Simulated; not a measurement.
System: ZnO (zinc blende type), 2 atoms in the cell.

Level of theory: r²SCAN, plane waves, PAW datasets (earlier set, tuned by hand).

Cutoff 1050 eV; k-mesh 6×6×6 Γ-centred; Fermi–Dirac smearing of 0.02 eV; no spin polarisation.

```
Zn O
1.0
     0.00000    2.31000    2.31000
     2.31000    0.00000    2.31000
     2.31000    2.31000    0.00000
Zn O
1 1
Direct
  0.00000 0.00000 0.00000
  0.25000 0.25000 0.25000
```

Task: What pressure does the calculation give?

Result: The pressure is -5.92 GPa, so at these settings the cell is stretched and would shrink.

The stress includes the program's correction for the finite plane-wave basis.

This cubic structure is a model: it isn't the usual form of the substance at ambient conditions, and such phases are metastable or hypothetical. The k-mesh is modest, so these values aren't fully converged in k.
